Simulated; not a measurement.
What hybrid functionals make of YbSe

```cif
data_structure
_symmetry_space_group_name_H-M 'Fm-3m'
_symmetry_Int_Tables_number 225
_cell_length_a 5.8670
_cell_length_b 5.8670
_cell_length_c 5.8670
_cell_angle_alpha 90.000
_cell_angle_beta 90.000
_cell_angle_gamma 90.000
_cell_volume 201.95
loop_
_atom_site_label
_atom_site_type_symbol
_atom_site_symmetry_multiplicity
_atom_site_Wyckoff_symbol
_atom_site_fract_x
_atom_site_fract_y
_atom_site_fract_z
_atom_site_occupancy
Yb1 Yb 4 b 0.50000 0.00000 0.00000 1
Se1 Se 4 a 0.00000 0.00000 0.00000 1
```

All runs: unnamed code, plane waves and PAW, scalar-relativistic (no spin–orbit coupling), 6×6×6 k-mesh, Gaussian smearing of 0.05 eV, no spin polarisation. Semilocal reference PBE: gap zero (metallic on this mesh), pressure -0.3 GPa. The hybrids carry no U.

**Question.** How do gap and pressure depend on the exact exchange?

**Answer.** 
```tsv
functional	gap	pressure (GPa)	cutoff (eV)	core-seconds
HSE06-type hybrid with an exact-exchange fraction of 0.1	about zero (bands touch within the smearing)	1.1	420	59
PBE0-type hybrid with an exact-exchange fraction of 0.05	zero (metallic on this mesh)	0.5	420	60
B3LYP	1.41 eV	5.0	420	68
revPBE0	1.75 eV	4.1	420	72
HSE06-type hybrid with an exact-exchange fraction of 0.45 and a screening parameter of 0.3 Å⁻¹	2.16 eV	3.7	420	70
```

The reference has no gap; B3LYP, revPBE0, HSE06-type hybrid with an exact-exchange fraction of 0.45 and a screening parameter of 0.3 Å⁻¹ open one, while HSE06-type hybrid with an exact-exchange fraction of 0.1, PBE0-type hybrid with an exact-exchange fraction of 0.05 leave the cell metallic on this mesh. On shared hosts the hybrid runs at the reference's cutoff took roughly 29 to 35 times the core time of the semilocal one on the same mesh, with some more bands. Measured gap: 1.50 eV (optical; a printed reference work (data compilation, original work of 1974)).

Caveats: core times come from shared hosts and scatter; filled bands differ between k-points; gaps are read on a coarse mesh; stress loosely converged.

YbSe is a semiconductor with essentially divalent Yb, its gap separating a filled 4f shell from conduction states of mainly Yb 5d character. The missing gap in PBE and in the two hybrids with little exact exchange therefore contradicts the known ground state, probably because the compact 4f electrons retain too much self-repulsion and lie too high against the 5d band. More exact exchange lowers them, and the gap opens.

The pressure doesn't follow the gap throughout: it rises from PBE to B3LYP, then falls through revPBE0 to the 0.45 hybrid while the gap keeps widening. As the semilocal parts and the screening change too, the stress can't be assigned to exact exchange alone.

B3LYP comes closest to the measured 1.50 eV, but this doesn't establish that it places the 4f level correctly. Spin–orbit splitting would raise the top of the 4f manifold and narrow the gap, so part of the agreement may be fortuitous, and the larger gaps of the other two hybrids would move towards experiment.

Hardware for the timed runs behind this: 4 threads of Arm Neoverse V2. The machines were shared with other jobs. The program was a development build.
